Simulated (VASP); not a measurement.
# Shielding tensors and field gradients of GaP

What are the shielding tensors of GaP? The cell is of the zinc-blende type, one of the forms listed for this formula, which need not be the common one. The start is a cell from a database of measured crystal structures.

Main program and level: VASP 6.6.1; PBE; plane waves and PAW (Ga_d, P), in the first sound run; inputs show where later runs differ.

### 1. Set-up

The structure is cubic, space group F-43m (No. 216). The conventional cell has a = 5.451 Å, b = 5.451 Å, c = 5.451 Å, α = 90.00°, β = 90.00°, γ = 90.00°. Nearest to Ga lie 4 P at 2.36 Å. Nearest to P lie 4 Ga at 2.36 Å. Farther neighbours are not listed.

Structure file:

```xyz
2
Lattice="0.0000 2.7252 2.7252 2.7252 0.0000 2.7252 2.7252 2.7252 0.0000" Properties=species:S:1:pos:R:3 pbc="T T T"
Ga    0.0000    0.0000    0.0000
P     4.0879    4.0879    4.0879
```

### 2. Ground state

A ground-state run shows first whether the cell has a gap, which the next steps need; its size sets how fine their mesh has to be.

INCAR reads:

```
SYSTEM = GaP
PREC = Accurate
ENCUT = 400
EDIFF = 1E-07
NELM = 100
ISMEAR = 0
SIGMA = 0.01
LREAL = .FALSE.
ALGO = Normal
GGA = PE
NBANDS = 15
LORBIT = 11
LWAVE = .FALSE.
LCHARG = .FALSE.
KPAR = 2
```

POSCAR reads:

```
GaP
1.0
    0.0000000000      2.7252500000      2.7252500000
    2.7252500000      0.0000000000      2.7252500000
    2.7252500000      2.7252500000      0.0000000000
Ga P
1 1
Direct
    0.0000000000      0.0000000000      0.0000000000
    0.7500000000      0.7500000000      0.7500000000
```

KPOINTS reads:

```
Automatic mesh
0
Gamma
6 6 6
0 0 0
```

PAW data sets: Ga_d and P (PBE family, release 64).

Launch:

```console
$ mpirun -np 2 vasp_std
```

Log:

```text
[banner, memory and clock lines left out]
running    2 mpi-ranks, on    1 nodes
 distrk:  each k-point on    1 cores,    2 groups
 distr:  one band on    1 cores,    1 groups

 POSCAR found type information on POSCAR GaP
 POSCAR found :  2 types and       2 ions
 LDA part: xc-table for (Slater+PW92), standard interpolation
 POSCAR, INCAR and KPOINTS ok, starting setup
 FFT: planning ... GRIDC
 FFT: planning ... GRID_SOFT
 FFT: planning ... GRID
 WAVECAR not read
 entering main loop
       N       E                     dE             d eps       ncg     rms          rms(c)
DAV:   1     0.722083651170E+02    0.72208E+02   -0.80871E+03   480   0.153E+03
DAV:   2    -0.410687813864E+01   -0.76315E+02   -0.73294E+02   550   0.276E+02
DAV:   3    -0.929245304796E+01   -0.51856E+01   -0.51705E+01   606   0.634E+01
DAV:   4    -0.937267607506E+01   -0.80223E-01   -0.80199E-01   610   0.847E+00
DAV:   5    -0.937429835678E+01   -0.16223E-02   -0.16222E-02   621   0.101E+00    0.425E+00
DAV:   6    -0.912509803410E+01    0.24920E+00   -0.40224E-01   734   0.111E+01    0.281E+00
DAV:   7    -0.909790269284E+01    0.27195E-01   -0.10159E-01   623   0.220E+00    0.113E+00
DAV:   8    -0.909823414046E+01   -0.33145E-03   -0.14323E-02   600   0.155E+00    0.181E-01
DAV:   9    -0.909862616159E+01   -0.39202E-03   -0.14499E-03   610   0.574E-01    0.848E-02
DAV:  10    -0.909869659371E+01   -0.70432E-04   -0.11296E-04   723   0.114E-01    0.401E-02
DAV:  11    -0.909877002069E+01   -0.73427E-04   -0.10265E-04   550   0.890E-02    0.505E-03
DAV:  12    -0.909876964097E+01    0.37972E-06   -0.31341E-06   602   0.241E-02    0.298E-03
DAV:  13    -0.909876998504E+01   -0.34407E-06   -0.96450E-07   634   0.830E-03    0.196E-03
DAV:  14    -0.909876999457E+01   -0.95256E-08   -0.29399E-08   422   0.159E-03
   1 F= -.90987700E+01 E0= -.90987700E+01  d E =-.165422E-11
```

It took 9.2 s on 2 MPI ranks of AMD EPYC 7R43, shared host; peak memory 0.21 GiB; 17 s of CPU time.

The logs omit lines about the potential files and the build; timing stands in the text.

Parts of OUTCAR (step 2):

```text
ion  position               nearest neighbor table
   1  0.000  0.000  0.000-   2 2.36   2 2.36   2 2.36   2 2.36
   2  0.750  0.750  0.750-   1 2.36   1 2.36   1 2.36   1 2.36

  LATTYP: Found a face centered cubic cell.
 ALAT       =     5.4505000000

 Subroutine GETGRP returns: Found 24 space group operations
 (whereof 24 operations were pure point group operations)

The static configuration has the point symmetry T_d .

 Found     16 irreducible k-points:

   k-points           NKPTS =     16   k-points in BZ     NKDIM =     16   number of bands    NBANDS=     15

   dimension x,y,z NGX =    28 NGY =   28 NGZ =   28
   dimension x,y,z NGXF=    56 NGYF=   56 NGZF=   56

   ENCUT  =  400.0 eV  29.40 Ry    5.42 a.u.   6.29  6.29  6.29*2*pi/ulx,y,z

   NELECT =      18.0000    total number of electrons

 k-points in reciprocal lattice and weights: Automatic mesh
   0.00000000  0.00000000  0.00000000       0.005
   0.16666667  0.00000000  0.00000000       0.037
   0.33333333  0.00000000  0.00000000       0.037
   0.50000000  0.00000000  0.00000000       0.019
   0.16666667  0.16666667  0.00000000       0.028
   0.33333333  0.16666667  0.00000000       0.111
   0.50000000  0.16666667  0.00000000       0.111
  -0.33333333  0.16666667  0.00000000       0.111
  -0.16666667  0.16666667  0.00000000       0.056
[...]
-0.33333333  0.33333333  0.16666667       0.111
  -0.33333333  0.50000000  0.16666667       0.056

 average (electrostatic) potential at core
       1 -65.3836       2 -83.3894

 E-fermi :   4.7014

 k-point     1 :       0.0000    0.0000    0.0000
  band No.  band energies     occupation
    ...
      5      -9.8000      2.00000
      6      -7.8356      2.00000
      7       4.6594      2.00000
      8       4.6594      2.00000
      9       4.6594      2.00000
     10       6.4817      0.00000
     11       8.5407      0.00000
     12       8.5407      0.00000
     13       8.5407      0.00000
     14      13.4618      0.00000
    ...

 k-point     2 :       0.1667    0.0000    0.0000
  band No.  band energies     occupation
    ...
      5      -9.8000      2.00000
      6      -7.4793      2.00000
      7       2.2703      2.00000
      8       4.2882      2.00000
      9       4.2882      2.00000
     10       7.0680      0.00000
     11       9.0904      0.00000
     12       9.0904      0.00000
     13       9.6872      0.00000
     14      13.6234      0.00000
    ...

 k-point     3 :       0.3333    0.0000    0.0000
  band No.  band energies     occupation
    ...
      5      -9.7967      2.00000
      6      -6.5318      2.00000
      7      -0.5505      2.00000
      8       3.7522      2.00000
      9       3.7522      2.00000
     10       6.5526      0.00000
     11       9.4686      0.00000
     12       9.4686      0.00000
     13      12.2602      0.00000
     14      14.3029      0.00000
    ...

  Total        0.5837775      0.5837775      0.5837775     -0.0000000      0.0000000      0.0000000
  in kB       23.1051545     23.1051545     23.1051545     -0.0000000      0.0000000      0.0000000
  external PRESSURE =      23.1051545 kB  Pullay stress =       0.0000000 kB

  energy-cutoff  :      400.00
  volume of cell :       40.48
      direct lattice vectors                 reciprocal lattice vectors
     0.000000000  2.725250000  2.725250000    -0.183469406  0.183469406  0.183469406
     2.725250000  0.000000000  2.725250000     0.183469406 -0.183469406  0.183469406
     2.725250000  2.725250000  0.000000000     0.183469406  0.183469406 -0.183469406

 POSITION                                       TOTAL-FORCE (eV/Angst)
 -----------------------------------------------------------------------------------
      0.00000      0.00000      0.00000        -0.000000     -0.000000     -0.000000
      4.08788      4.08788      4.08788         0.000000      0.000000      0.000000
 -----------------------------------------------------------------------------------
    total drift:                               -0.000002     -0.000002     -0.000002

  FREE ENERGIE OF THE ION-ELECTRON SYSTEM (eV)
  ---------------------------------------------------
  free  energy   TOTEN  =        -9.0987699946 eV

  energy  without entropy=       -9.0987699946  energy(sigma->0) =       -9.09876999

 total charge
# of ion       s       p       d       tot
------------------------------------------
    1        0.860   0.851  10.012  11.723
    2        1.019   1.528   0.000   2.547
--------------------------------------------------
tot          1.879   2.378  10.012  14.269

[... 3 further parts left out ...]
```

The gap is read on the k-mesh alone, so it is an upper bound where the band edges lie off the mesh.

This step gave:

* free energy (TOTEN): -9.099 eV
* Fermi energy: 4.701 eV
* pressure: 2.311 GPa
* gap on the k-mesh: 1.648 eV
* least direct gap on the k-mesh: 1.822 eV

The cell has a gap of 1.65 eV on this mesh and a pressure of +2.3 GPa, which holds the misfit of the given cell and coordinates with this functional, and any error of cutoff, mesh and data sets. Spin-orbit coupling is left out, which can shift or reorder these edges.

(Continued in part 2 of 3.)

[Lines on the potential files, build, host, timing and source positions are cut from VASP's logs without a mark.]

[Logs are printed without paths, hosts, clocks, repeated set-up lines and the standing remarks that a program may print on its own settings, such as how far it seeks lower states.]

[Hosts, paths, dates, database ids (printed as entryN), source tags and the programs' standing remarks are cut or masked in the printed files.]
